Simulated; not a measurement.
Steps from a short run of molecular dynamics on a 2×2×1 supercell (16 atoms) of AlGaP2 (ordering on zincblende), relaxed with r2SCAN; forces from PBE in a plane-wave code, 2×2×2 mesh, Fermi-Dirac smearing of 0.190 eV, Langevin thermostat and barostat (NPT), set at 2200 K. Classical nuclei, no spin polarisation; a few dozen steps show the first response, not equilibrium. The structure comes from a prototype and may be hypothetical.

Problem. At 3 fs the positions in Å are
```
cell (Å): 7.736 0.000 0.000; 0.000 7.736 0.000; 0.000 0.000 5.459
Al   0.029   0.019   0.002
P   -0.015   1.982   1.374
Ga   1.932   1.936   2.718
P    1.912  -0.040   4.116
Al  -0.027   3.840   0.002
P    0.020   5.820   1.353
Ga   1.937   5.798   2.740
P    1.934   3.886   4.073
Al   3.862  -0.004   0.023
P    3.857   1.954   1.369
Ga   5.803   1.925   2.716
P    5.852   0.011   4.091
Al   3.841   3.862  -0.063
P    3.831   5.820   1.355
Ga   5.814   5.798   2.750
P    5.811   3.818   4.112
```
What are the forces, and how far does the free energy (smearing included) lie above that of step 0, with the atoms on their sites?

Solution. 8.7 meV an atom; forces in eV/Å:
```
cell (Å), as above: 7.736 0.000 0.000; 0.000 7.736 0.000; 0.000 0.000 5.459
Al  -0.290   0.096   0.311
P    0.225  -0.605  -0.115
Ga  -0.061  -0.156   0.261
P    0.502   0.553  -0.211
Al   0.431   0.612  -0.043
P   -0.271  -0.239  -0.035
Ga  -0.150   0.071  -0.227
P   -0.401  -0.375   0.182
Al   0.217   0.243  -0.335
P    0.053  -0.058  -0.293
Ga  -0.143  -0.049   0.039
P   -0.545  -0.118   0.282
Al   0.193   0.166   0.600
P    0.532  -0.449   0.044
Ga  -0.081  -0.107  -0.238
P   -0.211   0.413  -0.221
```

Problem. At 24 fs the positions in Å are
```
cell (Å): 7.744 0.000 0.000; 0.000 7.744 0.000; 0.000 0.000 5.464
Al   0.166   0.183   0.071
P   -0.158   2.225   1.433
Ga   1.908   1.932   2.654
P    1.864  -0.198   4.166
Al  -0.099   3.836   0.032
P    0.101   5.960   1.324
Ga   1.935   5.731   2.765
P    1.910   3.955   3.964
Al   3.890   0.064  -0.008
P    3.840   2.020   1.400
Ga   5.774   1.849   2.580
P    6.090  -0.028   4.019
Al   3.719   3.772  -0.409
P    3.573   5.912   1.327
Ga   5.877   5.728   2.907
P    5.881   3.658   4.246
```
What are the forces, and how far does the free energy (smearing included) lie above that of step 0, with the atoms on their sites?

Solution. 245.5 meV an atom; forces in eV/Å:
```
cell (Å), as above: 7.744 0.000 0.000; 0.000 7.744 0.000; 0.000 0.000 5.464
Al  -1.399   0.319   0.727
P    2.406  -2.633   0.021
Ga  -0.573  -0.597   0.859
P    1.803   2.118  -0.804
Al   2.185   3.025  -0.344
P   -1.373  -1.184   0.293
Ga  -1.092   1.591  -1.045
P   -2.678  -2.595   0.495
Al   0.410  -0.125  -0.288
P   -0.470   0.095  -1.712
Ga  -0.789  -0.219   1.838
P   -1.652   0.693   1.078
Al   2.202   0.553   3.547
P    3.164  -1.076  -0.976
Ga  -0.352  -0.469  -1.509
P   -1.791   0.504  -2.181
```

Time and hardware: the PBE dynamics run behind this (16 atoms in its input) took 87 s of wall time on 4 threads of Arm Neoverse V1, with a peak memory of 1 GiB. The command was `dft run input.yaml --threads 4 --pin off --max-ram 3686MiB --backend cpu --events-out ev --progress --plain --runs-dir out`. The host was shared, and the program was a development build.
